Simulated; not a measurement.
Level of theory: DFT PBE, scalar-relativistic, plane waves, PAW. Settings: cutoff 420 eV, Γ-centred meshes spaced at most about 0.3 Å⁻¹, and about 0.25 Å⁻¹ or finer for metals (2π included), Gaussian smearing. No spin polarisation.

These are static total energies at zero pressure.

Compare these two cells of Al3BSb2, each relaxed at this level.

1. Space group R-3m (No. 166), trigonal, a = 3.597 Å, c = 32.737 Å. Al on a site of symmetry 3m is surrounded by 3 B at 2.25 Å, 3 Al at 2.69 Å and 1 Sb at 2.79 Å; around Al on a site of symmetry -3m lie 6 Sb at 2.76 Å; B has 6 Al at 2.25 Å; around Sb lie 4 Al at 2.76–2.79 Å.

2. Space group P-3m1 (No. 164), trigonal, a = 3.493 Å, c = 10.822 Å. Al on a site of symmetry 3m is surrounded by 3 B at 2.22 Å, 3 Al at 2.74 Å and 3 Sb at 3.17 Å; Al on a site of symmetry -3m has 6 Sb at 2.87 Å and 6 Al at 3.49 Å; around B lie 6 Al at 2.22 Å; Sb is surrounded by 3 Al at 2.87 Å, 3 Al at 3.17 Å and 6 Sb at 3.49 Å.

Problem. Which is lower in energy, and by how much?

Solution. Cell 1 is lower, by 37 meV/atom. Cell 1 has space group R-3m (No. 166), 20.4 Å³/atom and no gap on its mesh; cell 2 has space group P-3m1 (No. 164), 19.1 Å³/atom and no gap. Counting B or Sb atoms around Al (for each partner element, those within 1.25 times its shortest distance or 1.15 times the sum of covalent radii, where it is the nearest in units of that sum or under 1.3; a slash parts the counts of unlike sites), cell 1 has Al 4/6 and cell 2 has Al 6. The lower one is the more open, so pressure narrows the difference. Even the lower one lies +0.13 eV/atom against the reference forms of the elements (uncorrected), so neither is stable at this level. Origin: cell 1, invented, then shaken at random and relaxed again; cell 2, invented. The lowest form computed isn't among them: it has space group Cmmm (No. 65), 21.6 Å³/atom and lies 58 meV/atom below the best shown.

These runs have no spin–orbit coupling, which can matter for Sb. Cells relaxed within their symmetry can be saddle points. Some structure types and database cells were kept out of the candidates from the start, so a known form may be missing.
